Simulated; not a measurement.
Na started in the widest void in zincblende CdTe, 65 atoms, charge +1

All numbers come from an electronic-structure code (PAW, plane waves, no spin–orbit coupling) at the single k point (¼, ¼, ¼) without its symmetry partners. The atoms were relaxed with PBEsol in a fixed cell; other functionals are single points on those atoms unless said otherwise. The valence top and gap of the host come from its small cell on a dense mesh, with the band extrema sought between the mesh points, lined up by the mean potential, PBEsol gap 0.65 eV, HSE06 gap 1.62 eV. The charge correction uses an assumed dielectric constant of 10.2.

Cell: a = 12.979 Å, b = 12.979 Å, c = 12.979 Å, α = 90.00°, β = 90.00°, γ = 90.00°.

Nearest atoms after relaxation, from the placed atom (for vacancies from the middle of the vacant sites): Cd at 3.02 Å, Cd at 3.03 Å, Cd at 3.03 Å, Cd at 3.03 Å, Te at 3.22 Å, Te at 3.22 Å, Te at 3.22 Å, Te at 3.22 Å.

Chemical potentials μ are those of reference phases of the elements at zero temperature by the same functional (the usual solids, diamond for C, grey Sn, and the molecules H2, N2, O2, F2, Cl2, Br2 and S8).

```
functional  E(defect) − E(host) − Σ nμ + q·E_VBM (eV)  monopole (eV)  alignment (eV)  formation energy at E_F = VBM (eV)  moment (μB)             wall time, shared host
    PBEsol                                      -1.46           0.15            0.05                               -1.26  0 (no spin)  13 s on NVIDIA GB300 (relaxation)
     HSE06                                      -1.76           0.15            0.06                               -1.55  0 (no spin)              110 s on NVIDIA GB300
```

Problem. How does the monopole term follow by hand for this cubic cell?

Solution. q²·α·e²/(4πε₀)/(2εL) with the Madelung constant α = 2.837 and e²/4πε₀ = 14.40 eV·Å: 1 × 2.837 × 14.40 / (2 × 10.2 × 12.979) = 0.15 eV.

HSE06 one-electron levels near the gap (the ten most localised at most), from the host's valence top, not corrected for the charge's images:

| level (eV) | spin | filling | atoms sharing it | element of the atom with most weight |
| --- | --- | --- | --- | --- |
| -0.14 | both | 2.00 | 46.9 | spread |
| -0.14 | both | 2.00 | 46.9 | spread |

All elements are taken at their own reference at once; growth conditions shift these energies, within the limits that competing phases set.

One k point and a cell of this size can leave errors of several tenths of an eV in such numbers.
